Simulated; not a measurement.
**Sn2Ge3 polymorphs, one row open**

The calculation used an electronic-structure code, DFT PBE, scalar-relativistic, plane waves, PAW. All cells share a 420 eV cutoff and Γ-centred k meshes spaced about 0.3 Å⁻¹ or finer (0.25 for metals, 2π included). No spin polarisation.

Temperature and zero-point effects are left out. Rows are sorted by volume; energies count from the lowest form computed. Coordination counts Ge atoms around Sn (those within 1.25 times the shortest such distance or 1.15 times the sum of covalent radii; a plus sign parts nearer from farther groups). The table shows 5 of 6 forms computed.

| row | form | source | atoms | coordination | V (Å³/atom) | gap on mesh (eV) | ΔE (meV/atom) |
| --- | --- | --- | --- | --- | --- | --- | --- |
| 1 | I4_1/amd | invented | 10 | Sn 6 | 22.9 | 0 | 22 |
| 2 | P-3m1 | invented | 5 | Sn 3 | 23.6 | 0 | 34 |
| 3 | tetradymite type, R-3m | invented | 5 | Sn 6 | 23.7 | 0 | 0 |
| 4 | P6_3/mmc | invented | 10 | Sn 7 | 24.7 | 0 | 46 |
| 5 | P4mm | invented | 5 | Sn 1+2 | 25.7 | 0 | ? |

The cell of row 5:

```yaml
crystal:
  lattice:
    - [4.23137, 0.00000, 0.00000]
    - [0.00000, 4.23137, 0.00000]
    - [0.00000, 0.00000, 7.17119]
  atoms:
    - { symbol: Sn, position: [0.00000, 0.50000, 0.58607] }
    - { symbol: Sn, position: [0.50000, 0.00000, 0.58607] }
    - { symbol: Ge, position: [0.00000, 0.50000, 0.98383] }
    - { symbol: Ge, position: [0.50000, 0.00000, 0.98383] }
    - { symbol: Ge, position: [0.00000, 0.00000, 0.21941] }
```

Question: How far above the lowest form does the open row lie?

Answer: 87 meV/atom, which puts it above row 4, the highest in the table. Counting Ge atoms around Sn, row 5 has Sn 1+2 and the lowest form (row 3) has Sn 6.

An observed structure of this formula, if there is one, may be missing.

Cells relaxed within their symmetry can be saddle points. Some types were kept out of the candidates beforehand, so the set may lack a known form.

Time and hardware: 12 of the runs behind this (PBE cell relaxation; inputs of 5 to 10 atoms) took 23 s to 7.2 min of wall time each (median 71 s), on one thread of Intel Xeon 6975P-C (Granite Rapids). Launch command: `dft run input.yaml --threads 1 --pin off --max-ram 2560MiB --backend cpu --events-out ev --progress --plain --runs-dir out`. The hosts were shared, so the times are rough. The program was a development build.
